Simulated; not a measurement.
Method: DFT PBE, scalar-relativistic, plane waves, PAW. Settings: cutoff 420 eV, Γ-centred meshes spaced at most about 0.3 Å⁻¹, and about 0.25 Å⁻¹ or finer for metals (2π included), Gaussian smearing. No spin polarisation.

All energies are static (0 K, no zero-point motion).

Question: Order these relaxed structures of Ge4IrW by energy, lowest first, with the energy over the lowest of them.
A.

```
Ge Ir W
1.0
     4.69256    0.00000    0.00000
    -2.34628    4.06387    0.00000
     0.00000    0.00000    5.24731
Ge Ir W
4 1 1
Direct
  0.33333 0.66667 0.74943
  0.33333 0.66667 0.25057
  0.66667 0.33333 0.74943
  0.66667 0.33333 0.25057
  0.00000 0.00000 0.50000
  0.00000 0.00000 0.00000
```

B.

```
Ge Ir W
1.0
     3.90230    0.00000    0.00000
    -1.95115    3.37949    0.00000
     0.00000    0.00000    8.27636
Ge Ir W
4 1 1
Cartesian
  0.0000 0.0000 5.4916
  1.9511 1.1265 6.9719
  1.9511 1.1265 1.3044
  0.0000 0.0000 2.7847
  0.0000 0.0000 0.0000
  1.9511 1.1265 4.1382
```

C.

```
Ge Ir W
1.0
     0.00000    3.69013    3.69013
     3.69013    0.00000    3.69013
     3.69013    3.69013    0.00000
Ge Ir W
4 1 1
Direct
  0.62462 0.62462 0.12613
  0.62462 0.12613 0.62462
  0.12613 0.62462 0.62462
  0.62462 0.62462 0.62462
  0.25000 0.25000 0.25000
  0.00000 0.00000 0.00000
```

Answer: B (0 meV/atom), A (291 meV/atom), C (694 meV/atom). Forms: B P-6m2; A P6/mmm; C F-43m. Counting Ge atoms around Ir and W (those within 1.25 times the shortest such distance or 1.15 times the sum of covalent radii): B has Ir 8, W 8; A has Ir 12, W 12; C has Ir 12, W 12. B holds Ge–Ge bonds in all directions (shortest 2.61 Å); A holds Ge–Ge bonds in all directions (shortest 2.62 Å); C holds Ge–Ge bonds in all directions (shortest 2.60 Å). All come from invented guesses. The lowest form computed isn't among them: it has space group P-6m2 (No. 187), 16.7 Å³/atom and lies 136 meV/atom below the best shown. Even the lowest of the cells shown lies +0.29 eV/atom against the elements.

These runs have no spin–orbit coupling, which can matter for Ir and W. Cells relaxed within their symmetry can be saddle points. Some candidate types were left out of the draw beforehand, so a known form may be missing.
